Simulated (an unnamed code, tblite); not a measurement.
PbS: GFN2-xTB, run from Python

These are simulated results from tblite 0.8.0, not measurements. The cell was built from a prototype and was relaxed with r2SCAN in plane waves (unnamed code). It may be hypothetical. It is a single sheet, repeated along a and b, with vacuum along c. All runs are without spin polarisation.

In-plane lattice: a = 4.217 Å, b = 4.216 Å, γ = 90.0°; thickness between the outer nuclei 2.86 Å. Pb is surrounded by 5 S at 2.66–3.00 Å; S is surrounded by 5 Pb at 2.66–3.00 Å.

tblite solves periodic systems at the zone centre alone, so the script builds a cluster of 2×2×1 conventional cells (16 atoms), which folds in a coarse mesh of k points.

Input script:

```python
import json
from ase import Atoms
from ase.build import make_supercell
from ase.units import Bohr, GPa, Hartree
from tblite.interface import Calculator

atoms = Atoms(['Pb', 'S', 'Pb', 'S'],
              cell=[[4.216952, 0.0, 0.0], [0.0, 4.215882, 0.0], [0.0, 0.0, 28.867038]],
              scaled_positions=[[0.051119, 0.0, 0.378668], [0.548881, 0.5, 0.371614], [0.551119, 0.5, 0.279522], [0.048881, -0.0, 0.286576]],
              pbc=True)
cluster = make_supercell(atoms, [[2, 0, 0], [0, 2, 0], [0, 0, 1]])
calc = Calculator('GFN2-xTB', cluster.numbers, cluster.positions / Bohr, lattice=cluster.cell[:] / Bohr, periodic=cluster.pbc)
calc.set('temperature', 0.02 / Hartree)
calc.set('max-iter', 150)
res = calc.singlepoint()
levels = res.get('orbital-energies') * Hartree
nv = round(res.get('orbital-occupations').sum() / 2)
cells = len(cluster) // len(atoms)
out = {'energy_per_cell': res.get('energy') * Hartree / cells, 'homo': levels[nv - 1], 'lumo': levels[nv],
       'stress': (-res.get('virial') * Hartree / cluster.get_volume() / GPa).tolist(), 'charges': res.get('charges')[:len(atoms)].tolist(), 'electrons': 2 * nv / cells}
json.dump(out, open('results.json', 'w'))
for key, value in out.items():
    print(key, value)
```

Command: `python run.py`.

What it printed:

```
------------------------------------------------------------
  cycle        total energy    energy error   density error
------------------------------------------------------------
      1     -44.70620807104  -4.4716053E+01   3.7034297E-01
      2     -45.24464442244  -5.3843635E-01   1.5426502E-01
      3     -45.27153378764  -2.6889365E-02   1.1291276E-01
      4     -45.25679819114   1.4735597E-02   6.7110015E-02
      5     -45.27198649303  -1.5188302E-02   3.3963442E-03
      6     -45.27200582897  -1.9335937E-05   5.9158413E-04
      7     -45.27200613851  -3.0954276E-07   3.2085712E-04
      8     -45.27200626271  -1.2419556E-07   2.3051429E-04
      9     -45.27200641369  -1.5098882E-07   5.8271916E-05
     10     -45.27200641843  -4.7366413E-09   3.3464010E-05
     11     -45.27200642132  -2.8936000E-09   8.8644582E-06
------------------------------------------------------------

energy_per_cell -307.9785107070734
homo -9.714318144241076
lumo -7.1280543450871585
stress [[0.05682368359870611, -1.1356640763246709e-09, -4.007651686800028e-08], [-1.1356640483589852e-09, 0.05704099247889669, -9.846746528636089e-09], [-4.007651689886768e-08, -9.846746554643683e-09, -1.1432673059689167]]
charges [0.6188204158147126, -0.6188248585703998, 0.6188250856782358, -0.6188206241468586]
electrons 20.0
```

The cycle table is in hartree for the whole cluster, and the lines after it are in eV (the energy for one cell). The printed stress is in GPa and positive in compression, and the pressure is its mean diagonal, here averaged over the vacuum too.

GFN2-xTB gives a gap of 2.59 eV. On the same cell, plane-wave PBE (unnamed code, 6×6×1 k points and the special points) gives a gap of 1.74 eV and r2SCAN a gap of 2.11 eV; on shared hosts these took about 27 and 68 core-seconds on the 4-atom cell. Spin-orbit coupling, left out in all these runs, can cut or reorder the gap by tenths of an eV, up to about 1 eV with Pb or Bi. xTB was fitted to molecules, so gaps, charges and pressures of solids can be far off, and the gap also depends on the size of the cluster.

xTB was fitted mostly to molecules, and a small cluster samples few k points, so gaps, pressures and kinks along a curve can be far from a solid's.

Spin-orbit coupling is left out; in compounds of Pb, Bi, Tl or Hg it can lower a gap by up to about 1 eV, split its edges or invert the bands.
